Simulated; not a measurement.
input.yaml

```yaml
crystal:
  lattice:
    - [6.2372391575, 0.0, 0.0]
    - [0.0, 6.2372391575, 0.0]
    - [0.0, 0.0, 6.2372391575]
  atoms:
    - { symbol: Pb, position: [0.0, 0.0, 0.0] }
    - { symbol: Pb, position: [0.5, 0.5, 0.5] }
    - { symbol: Pb, position: [0.25, 0.0, 0.5] }
    - { symbol: Pb, position: [0.75, 0.0, 0.5] }
    - { symbol: Pb, position: [0.5, 0.25, 0.0] }
    - { symbol: Pb, position: [0.5, 0.75, 0.0] }
    - { symbol: Pb, position: [0.0, 0.5, 0.25] }
    - { symbol: Pb, position: [0.0, 0.5, 0.75] }
hamiltonian:
  xc: pbesol
  pseudopotentials:
    kind: paw
    paw:
      Pb: "pseudopotentials/Pb.paw"
basis:
  ecutwfc: 420
  fft_grid_basis: typed
kpoints:
  mp_grid: { grid: [4, 4, 4], shift: [0, 0, 0] }
magnetization:
  spin_polarized: false
scf:
  occupations: { method: fermi_dirac, width: 0.1 }
relax:
  max_steps: 60
  f_tol: 0.01
  cell: {}
```

Terminal output

```
Warning: the record states the generating functional pbe (its physics header spells it `PBE`), which answers neither for hamiltonian.xc's functional nor for the pbesol family's — results may be inconsistent (PPs are generated against a specific XC)
Engine: dft, aarch64-unknown-linux-gnu
Pseudopotentials: kind: paw
Pseudopotential: Pb, paw, valence charge 14, recommended cutoff 420 eV (normal) 
Functional definition: PBEsol
  exchange = pbesol_x
  correlation = pbesol_c
Crystal: 8 atoms, lattice volume = 242.648 Å³
Basis set: ecut = 420 eV, 4729 PW (Γ), exchange–correlation on 90×90×90 points (8 copies of the dense FFT grid, shifted against one another)
Bands: 68, of which v1, the nominal top of the filled ones, is band 56 counted from 1 (55 counted from 0)
Symmetry: 48 space group operations
Space group: Pm-3n (ITA 223), of the structure as read, at distance tolerance 6.2e-5 Å
k-points: 10 of 64
Non-local potential: Pb, projectors of the file, l = 0: 2, l = 1: 2, l = 2: 2, l = 3: 2
PAW form: soft (Blöchl's): semilocal exchange-correlation on the pseudo side does not see the compensation charge
PAW frozen core: Pb, regenerated for the run's functional, and the local potential with it (the file was generated under x = pbe(κ = 0.804, μ = 0.2195149727645171), c = pbe(β = 0.06672455060314922))
PAW one-centre angular grid: Pb, 590 points (default); XC on 64 Gauss nodes
Initial density: superposition of atomic densities (neutral atoms: chi_scale 0, normalization atom), corrected by the library's trained network
Initial wavefunctions: pseudopotential atomic-orbital guess
Functional: x = pbesol(κ = 0.804, μ = 0.12345679012345678), c = pbesol(β = 0.046)
SCF iter   1: F=—  HF=-94038.963784 eV  |F-HF|=—  |Δ(HF+E_count)|=         —  Δρ=2.34e-3  dr2=1.12e-2  ethr=1.77e-3  ⟨swp⟩=8.2  Hψ=2903  notcnv=0  defer=3
SCF iter   2: F=—  HF=-94038.966214 eV  |F-HF|=—  |Δ(HF+E_count)|=   2.43e-3  Δρ=1.33e-3  dr2=4.32e-3  ethr=9.99e-6  ⟨swp⟩=2.7  Hψ=1248  notcnv=0  defer=2
SCF iter   3: F=—  HF=-94038.964768 eV  |F-HF|=—  |Δ(HF+E_count)|=   1.45e-3  Δρ=2.15e-4  dr2=1.75e-4  ethr=3.86e-6  ⟨swp⟩=2.0  Hψ=1231  notcnv=0  defer=2
SCF iter   4: F=—  HF=-94038.964777 eV  |F-HF|=—  |Δ(HF+E_count)|=   8.99e-6  Δρ=9.29e-5  dr2=3.66e-5  ethr=1.56e-7  ⟨swp⟩=3.0  Hψ=1310  notcnv=0  defer=2
SCF iter   5: F=—  HF=-94038.964702 eV  |F-HF|=—  |Δ(HF+E_count)|=   7.55e-5  Δρ=1.48e-5  dr2=9.55e-7  ethr=3.27e-8  ⟨swp⟩=2.5  Hψ=1114  notcnv=0  defer=2
SCF iter   6: F=-94038.964702 eV  HF=-94038.964702 eV  |F-HF|=5.52e-9  |Δ(HF+E_count)|=   9.82e-8  Δρ=4.49e-6  dr2=6.83e-8  ethr=8.93e-11  ⟨swp⟩=5.0  Hψ=2546  notcnv=0
SCF 1 converged in 6 iterations: F = -94038.964702 eV  dr2 = 6.83e-8
relax step   1: F+E_penalty+E_count = -94038.96470185 eV  Δ(F+E_penalty+E_count) = +0.000e0 eV  max|allowed force component| = 5.349e-17 eV/Å  Δτ_max = 0.0000 Å  P = +0.854 GPa  Ω = 242.648 Å³  (6 SCF iters, dr2 threshold 1.00e-7 eV, accepted)
Crystal: 8 atoms, lattice volume = 248.542 Å³
...
SCF iter   3: F=—  HF=-94038.976449 eV  |F-HF|=—  |Δ(HF+E_count)|=   2.43e-7  Δρ=1.84e-6  dr2=2.28e-9  ethr=7.59e-11  ⟨swp⟩=3.0  Hψ=1307  notcnv=0
SCF iter   4: F=—  HF=-94038.976449 eV  |F-HF|=—  |Δ(HF+E_count)|=   1.48e-9  Δρ=1.67e-7  dr2=1.05e-10  ethr=2.03e-12  ⟨swp⟩=2.0  Hψ=847  notcnv=0
SCF iter   5: F=-94038.976449 eV  HF=-94038.976449 eV  |F-HF|=1.46e-11  |Δ(HF+E_count)|=  4.37e-11  Δρ=7.71e-8  dr2=1.04e-11  ethr=1.00e-12  ⟨swp⟩=4.3  Hψ=2413  notcnv=0
SCF 4 converged in 5 iterations: F = -94038.976449 eV  dr2 = 1.04e-11
relax step   4: F+E_penalty+E_count = -94038.97644914 eV  Δ(F+E_penalty+E_count) = -5.522e-4 eV  max|allowed force component| = 3.498e-17 eV/Å  Δτ_max = 0.0000 Å  P = -0.008 GPa  Ω = 247.181 Å³  stress off target by 8.23e-3 GPa  SCF on the basis re-selected at this cell (its energy is not comparable with the rows above)  (5 SCF iters)
basis re-selected at this cell: Δ(F+E_penalty+E_count) = -5.522e-4 eV, ΔP = +0.000 GPa vs the last step (what re-selecting the basis moved, of the pressure what is left beyond the Pulay correction that the steps carried, after the strain that the cell walked since its last selection, with what the two solves' SCF thresholds leave and, on support functions, any second-order correction that the steps lacked; it is no measure of the basis error at this ecutwfc). This SCF's stress stands 8.23e-3 GPa from its target on what of the cell is left free (relax.cell.stress_tol is 5.00e-2 GPa) and its largest allowed force component is 3.50e-17 eV/Å (relax.f_tol is 1.00e-2 eV/Å): within both
SCF converged after 5 iterations
Free energy (F): -94038.976449 eV
Harris-Foulkes:  -94038.976449 eV  (|F-HF|=1.46e-11)
Internal energy: -94038.797378 eV  (E = F + TS)
E sigma→0 (E₀):  -94038.886913 eV
Entropy (-TS):   -0.179072 eV (-22.384 meV/atom)
Fermi energy:    10.535112 eV
--- Per-component energies (eV) ---
  E_band       = -338.431741
  E_kinetic    = 2312.874424
  E_local      = -8281.287237  (includes V_loc(G=0)·N_el)
  E_nonlocal   = 2812.984445
  E_hartree    = 3280.378962
  E_xc         = -1752.708684
  E_vxc        = -1062.666726  (∫ρ·V_xc dr)
  E_paw        = -82043.928444  (= ΣΔE_a)
  E_vpaw       = -2681.095113  (= ΣTr[D̂ρ^β])
  E_aug_tail   = 0.000362  (compensation charges beyond the density's cutoff)
  E_ewald      = -10367.608138
  E_core_change = 0.496933  (= ΣΔE_core)
  E_smearing   = -0.179072  (= −TS)
  E_closure    = -0.000000  (closes the sum)
  Σ components = -94038.976449   (vs F -94038.976449, Δ=0.00e0)
--- Forces (eV/Å), atoms counted from 1 ---
  atom   1  Pb     0.00000000     0.00000000     0.00000000
  atom   2  Pb    -0.00000000     0.00000000    -0.00000000
  atom   3  Pb    -0.00000000     0.00000000    -0.00000000
  atom   4  Pb    -0.00000000    -0.00000000     0.00000000
  atom   5  Pb     0.00000000     0.00000000    -0.00000000
  atom   6  Pb    -0.00000000     0.00000000     0.00000000
  atom   7  Pb    -0.00000000     0.00000000     0.00000000
  atom   8  Pb     0.00000000    -0.00000000    -0.00000000
  max |Σ_I F_I| component: 3.47e-17 eV/Å
--- Stress (GPa, compression-positive) ---
       -0.008233       0.000000       0.000000
        0.000000      -0.008233       0.000000
        0.000000       0.000000      -0.008233
  P = ⅓ Tr σ = -0.0082 GPa (-0.082 kbar)
--- Relaxed structure (3 steps of the walk, 3 accepted, 1 SCFs on fresh bases) ---
  F+E_penalty+E_count = -94038.97644914 eV   max|allowed force component| = 3.498e-17 eV/Å   (the final SCF, on the basis selected at the relaxed cell)
  cell:  # Å, volume = 247.1815 Å³
    - [6.275841747844051, 5.155874955286662e-34, -3.209883240645393e-34]
    - [5.155874955286662e-34, 6.275841747844051, 1.925929944387236e-34]
    - [-5.7777898331617076e-34, 1.925929944387236e-34, 6.275841747844051]
  atoms:
    - { symbol: Pb, position: [4.3934701899987487e-35, -6.280119365617063e-35, 4.181385493112512e-36] }
    - { symbol: Pb, position: [0.5, 0.5, 0.5] }
    - { symbol: Pb, position: [0.25, 9.41615848545145e-35, 0.5] }
    - { symbol: Pb, position: [0.75, 7.357630242688364e-35, 0.5] }
    - { symbol: Pb, position: [0.5, 0.25, -9.649351137951971e-37] }
    - { symbol: Pb, position: [0.5, 0.75, -6.111255720702905e-36] }
    - { symbol: Pb, position: [-2.079636198377354e-35, 0.5, 0.25] }
    - { symbol: Pb, position: [-6.582666729421599e-35, 0.5, 0.75] }
```

Command:

```sh
dft run input.yaml --threads 4 --pin off --max-ram 8192MiB --backend cpu --events-out ev --progress --plain --runs-dir out
```

On 4 threads of Arm Neoverse V1 (shared host) this took about 9.4 s of wall time and 36 s of CPU time, with 0.74 GiB at the peak.
